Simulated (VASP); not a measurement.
# KF: single point with PBE

Slab: KF, a slab with vacuum.

```
K F
1.0
     3.75678    0.00000    0.00000
    -1.97766    3.19182    0.00000
     0.00000    0.00000   27.32655
K F
5 5
Cartesian
  -0.5090 2.5120 2.2757
  1.3121 1.5310 5.5135
  3.2363 0.7315 8.7770
  -0.6600 3.0077 11.8356
  1.3057 2.0208 15.0598
  1.3053 1.5003 0.6999
  3.2655 0.4300 4.0582
  -0.5060 2.7208 7.2082
  1.3323 1.9290 10.4251
  3.2137 0.7367 13.5207
```

The cell was built by a generator and needn't be a form met in nature.

* Program: VASP 6.6.1
* Task: single point
* Functional: PBE
* Potentials or basis: VASP PAW PBE potentials, release 64 (K_sv, F)
* Cutoff: 520 eV
* k mesh: 5 × 5 × 1
* Occupations: gaussian, width 0.1 eV
* Spin: no spin polarisation
* Dipole correction: no
* Further INCAR settings: ALGO = Fast; EDIFF = 1e-06; NBANDS = 51

```
Largest force          : 0.682 eV/Å
Band gap on the k mesh : none (metal or under the smearing width)
```

Forces on the atoms (eV/Å):
```
K   -0.083  0.056 -0.675
K    0.107  0.033 -0.191
K    0.035 -0.020 -0.617
K    0.181 -0.097 -0.038
K    0.006 -0.285 -0.060
F    0.061 -0.031  0.641
F   -0.055  0.061  0.010
F   -0.086  0.064  0.467
F   -0.137 -0.139  0.157
F   -0.028  0.357  0.307
```

Levels at points of the mesh, in eV from the Fermi level:
```
           k point  band 36  band 37  band 38  band 39  band 40  band 41  band 42  band 43  band 44  band 45
(0.00, 0.00, 0.00)    -1.21    -1.18    -0.64    -0.24    -0.04    -0.02     2.17     3.08     4.33     5.17
```

Wall time 13 min on 1 thread of AMD EPYC 7R13 Processor (Zen 3), with other jobs on the host, peak memory 0.46 GiB.

Caveat: the k mesh is coarse (spacing up to 0.39 Å⁻¹), so the values aren't converged.
